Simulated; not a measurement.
Crystal: CdO2, fluorite type, 3 atoms in the cell.

Theory: r²SCAN, all-electron LAPW, point nucleus.

k-mesh 11×11×11 Γ-centred; Fermi–Dirac smearing of 0.1 eV; no spin polarisation.

Question: What equilibrium volume, lattice constant and bulk modulus does this give?

Answer: V₀ = 12.314 Å³/atom (a₀ = 5.287 Å), B₀ = 124 GPa, B₀′ = 4.74. The points behind the fit:

```tsv
V (Å³/atom)	a (Å)	E − E(min) (meV/atom)	P (GPa)
11.818	5.2148	7.98	5.63
12.203	5.2709	0.00	1.14
12.588	5.3258	1.89	-2.60
12.974	5.3796	12.02	-5.73
13.359	5.4323	29.04	-8.34
```

This cubic structure is a model: it isn't the usual form of the substance at ambient conditions, and such phases are metastable or hypothetical. Spin polarisation is left out, and a magnetic state may lie lower.
